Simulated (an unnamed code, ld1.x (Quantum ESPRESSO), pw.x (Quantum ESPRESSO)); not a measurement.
## Equation-of-state test of one TM potential (magnesium)

Mg, norm-conserving Troullier–Martins (Kleinman–Bylander form), made with ld1.x (Quantum ESPRESSO) 7.5 (PBE, scalar-relativistic). Core [Ne], reference 3s1.75 3p0.25. Waves: 3s (bound): rc 2.40 bohr; 3p (bound): rc 2.50 bohr; 3d channel at 0.2 Ry: rc 2.60 bohr. Local part: the d channel. Core correction: Bessel-smoothed model core inside 1.60 bohr.

Crystal test: sc Mg in pw.x 7.5, no spin, 11³ k-points, Fermi–Dirac smearing 0.01 Ry, cutoffs 50/200 Ry. The reference is all-electron LAPW (unnamed code) with the same functional, mesh and smearing; V0 and B0 come from Birch–Murnaghan fits to the pressures at five volumes. Errors are pseudo minus all-electron; Δ is the rms difference of the E(V) curves that follow from these fits, minima aligned, over ±6 % about the mean V0. Mesh and smearing are coarse, so the numbers serve the comparison and aren't converged zero-temperature values; the lattice is a test structure that the element need not adopt.

All-electron: a0 = 3.021 Å (V0 = 27.58 Å³/atom), B0 = 22.7 GPa.

Question: How far does the potential miss the all-electron equation of state?

Answer: mean pressure error (GPa): -0.15; a0 (Å): 3.015; a0 error (%): -0.22; B0 error (%): +0.5; Δ (meV/atom): 0.9.

```tsv
V (Å³/atom)	P all-electron (GPa)	P pseudo (GPa)
26.402	1.08	0.91
27.097	0.42	0.26
27.792	-0.17	-0.31
28.487	-0.69	-0.82
29.182	-1.14	-1.26
```

Question: At the middle volume, how do free energy and pressure move when the wave cutoff is lowered (ecutrho kept at four times it)?

Answer:

```tsv
cutoff (Ry)	shift of F (meV/atom)	shift of P (GPa)
22	+1.1	-0.05
30	+0.3	+0.00
40	+0.1	-0.00
```

The run at the middle volume (56 k-points, 6 iterations) took about 3.2 s on one core of a shared host (Neoverse-V1, 32 threads, 247 GiB, load 26).
